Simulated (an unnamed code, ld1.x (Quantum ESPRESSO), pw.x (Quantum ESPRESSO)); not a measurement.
What a changed setting does to a pw.x run (bcc Au)

Potential: ultrasoft, ld1.x (Quantum ESPRESSO) 7.5, LDA (PW92); core [Xe] 4f14, reference 5d10 6s1 6p0; waves: 6s (bound): rcut 1.95, rcutus 2.30 bohr; 6s channel at -0.1 Ry: rcut 1.95, rcutus 2.30 bohr; 6p (bound, empty): rcut 2.25, rcutus 2.55 bohr; 6p channel at 3.6 Ry: rcut 2.25, rcutus 2.55 bohr; 5d (bound): rcut 1.38, rcutus 1.46 bohr; 5d channel at 2.25 Ry: rcut 1.38, rcutus 1.46 bohr; local part: all-electron potential smoothed inside 2.40 bohr (lloc = -1); core correction: Bessel-smoothed model core inside 1.30 bohr; augmentation: PSQ, inside the norm-conserving radii.

The reference run (k-mesh 14³, cutoffs 110/880 Ry, Fermi–Dirac 0.01 Ry, mixing_beta 0.4, conv_thr 1e-9, no spin) gives 1.40 GPa at 16.597 Å³/atom, where all-electron LAPW gives 0.01 GPa. This run, with its own iteration cap, changes diagonalization to cg.

```
&control
  calculation='scf', prefix='x', pseudo_dir='./', outdir='./tmp', tstress=.true., disk_io='none'
/
&system
  ibrav=0, nat=1, ntyp=1, ecutwfc=110, ecutrho=880, nbnd=13,
  occupations='smearing', smearing='fd', degauss=0.01
/
&electrons
  conv_thr=1e-09, mixing_beta=0.4, electron_maxstep=50, diagonalization='cg'
/
ATOMIC_SPECIES
Au 1.0 Au.UPF
CELL_PARAMETERS angstrom
  -1.60690376 1.60690376 1.60690376
  1.60690376 -1.60690376 1.60690376
  1.60690376 1.60690376 -1.60690376
ATOMIC_POSITIONS crystal
Au 0.0000 0.0000 0.0000
K_POINTS automatic
14 14 14 0 0 0
```

```bash
pw.x < Au.scf.in > Au.scf.out
```

Q: How does the run end?

A: It converges in 10 iterations; the free energy moves by +0.0 meV/atom and the pressure by -0.03 GPa. The result is that of the reference run.

```
Message from routine setup:
     using ibrav=0 with symmetry is DISCOURAGED, use correct ibrav instead
     lattice parameter (alat)  =       5.2596  a.u.
     unit-cell volume          =     112.0021 (a.u.)^3
     number of electrons       =        11.00
     number of Kohn-Sham states=           13
     kinetic-energy cutoff     =     110.0000  Ry
     charge density cutoff     =     880.0000  Ry
     scf convergence threshold =      1.0E-09
     Exchange-correlation= PW
     number of k points=   104  Fermi-Dirac smearing, width (Ry)=  0.0100
     iteration #  1     ecut=   110.00 Ry     beta= 0.40
     total energy              =    -100.19573935 Ry
     estimated scf accuracy    <       0.05785737 Ry
     iteration #  2     ecut=   110.00 Ry     beta= 0.40
     total energy              =    -100.20064923 Ry
     estimated scf accuracy    <       0.00375730 Ry
     iteration #  3     ecut=   110.00 Ry     beta= 0.40
     total energy              =    -100.20157664 Ry
     estimated scf accuracy    <       0.00058965 Ry
     [... 4 iterations left out ...]
     iteration #  8     ecut=   110.00 Ry     beta= 0.40
     total energy              =    -100.20154522 Ry
     estimated scf accuracy    <       0.00000009 Ry
     iteration #  9     ecut=   110.00 Ry     beta= 0.40
     total energy              =    -100.20154523 Ry
     estimated scf accuracy    <          5.1E-09 Ry
     iteration # 10     ecut=   110.00 Ry     beta= 0.40
     the Fermi energy is    16.1027 ev
!    total energy              =    -100.20154523 Ry
     estimated scf accuracy    <          5.2E-10 Ry
     smearing contrib. (-TS)   =      -0.00119354 Ry
     The total energy is F=E-TS. E is the sum of the following terms:
     one-electron contribution =      12.12761572 Ry
     hartree contribution      =       7.53275992 Ry
     xc contribution           =     -47.35429165 Ry
     ewald contribution        =     -72.50643567 Ry
     convergence has been achieved in  10 iterations
          total   stress  (Ry/bohr**3)                   (kbar)     P=       13.70
     Message from routine punch:
     Nothing written, as per user request (disk_io='none')
```

The run took about 71 s on one core of a shared host (Neoverse-V1, 32 threads, 247 GiB, load 21).
